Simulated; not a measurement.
# CsO2: squeezing one contact

One table from this session's results is given with a row withheld; the runs are named, their logs left out.

Method: DFT LDA, with the methods named in each step.

5 further runs of the same task are left out: 4 that didn't finish, 1 set aside as unsound or not needed.

## The system as given

Symmetry: I4/mmm, No. 139, tetragonal system. Conventional cell: a = 4.366 Å, b = 4.366 Å, c = 7.254 Å, α = 90.00°, β = 90.00°, γ = 90.00°. Around Cs (site symmetry 4/mmm) lie 10 O at 2.96 to 3.16 Å. O (site symmetry 4mm) has 1 O at 1.34 Å as nearest neighbours.

Coordinates:

```
CELL_PARAMETERS angstrom
-2.18276 2.18276 3.62693
2.18276 -2.18276 3.62693
2.18276 2.18276 -3.62693
ATOMIC_POSITIONS crystal
Cs 0.00000 0.00000 0.00000
O 0.59234 0.59234 0.00000
O 0.40766 0.40766 0.00000
```

Atoms are numbered in the order of the input: Cs1, O2, O3.

The first run:

The input, input.yaml:

```yaml
crystal:
  lattice:
    - [-2.1827633452, 2.1827633452, 3.6269298108]
    - [2.1827633452, -2.1827633452, 3.6269298108]
    - [2.1827633452, 2.1827633452, -3.6269298108]
  atoms:
    - { symbol: Cs, position: [0.0, 0.0, 0.0] }
    - { symbol: O, position: [0.59233962, 0.59233962, 0.0], spin: 1.0 }
    - { symbol: O, position: [0.40766038, 0.40766038, 0.0], spin: 1.0 }
magnetization:
  spin_polarized: true
kpoints:
  mp_grid: { grid: [9, 9, 9] }
scf:
  occupations: { method: fermi_dirac, width: 0.05 }
hamiltonian:
  xc: lda
  pseudopotentials: { kind: paw }
output:
  forces: true
  stress: true
  eigenvalues: true
  efg: { contact_densities: true }
  populations: true
```

Command:

```
> dft run input.yaml --threads 1 --pin off --max-ram 3072MiB --backend cpu --events-out ev --progress --plain --runs-dir out
```

Steps of the session up to this table: Shortest bond scaled by 1, PAW; Shortest bond scaled by 1.05, PAW; Shortest bond scaled by 0.8, PAW; Shortest bond scaled by 0.75, PAW; Shortest bond scaled by 0.7, PAW; Shortest bond scaled by 0.7, PAW (level accurate).

One table of the session follows, with a row left open; its other results are not shown here.

| method | length (Å) | F from the given length (eV/cell) | force along the bond (eV/Å) | pressure (GPa) | largest force (eV/Å) | moment O2 (μB) |
| --- | --- | --- | --- | --- | --- | --- |
| PAW | 0.938 | 7.687 | 65.689 | 44.41 | 65.689 | 0.17 |
| PAW | 1.005 | ? | ? | ? | ? | ? |
| PAW | 1.072 | 2.179 | 23.453 | 16.19 | 23.453 | 0.22 |
| PAW | 1.340 | 0.000 | -0.935 | -3.41 | 0.935 | 0.32 |
| PAW | 1.407 | 0.135 | -2.966 | -5.48 | 2.966 | 0.33 |
| PAW (level accurate) | 0.938 | – | 64.693 | 43.66 | 64.693 | 0.18 |

**Question.** Estimate the row for PAW, 1.005.

The run gave: F from the given length (eV/cell): 4.242; force along the bond (eV/Å): 39.414; pressure (GPa): 27.31; largest force (eV/Å): 39.414; moment O2 (μB): 0.20. In the column «F from the given length (eV/cell)» it lies between PAW, 1.072 (2.179) and PAW, 0.938 (7.687).

To keep in mind: Spin-orbit coupling is left out, though the cell holds Cs; in elements this heavy it can shift bands and gaps by tenths of an eV. Warnings in the runs' records: gradients without spin orbit, second datasets, written density without core change.

Cost: 6 timed runs behind this (inputs of 3 atoms) needed 16 to 63 s of wall time each (median 17 s), on one thread of Arm Neoverse V2. The hosts were shared, and the program was a development build.
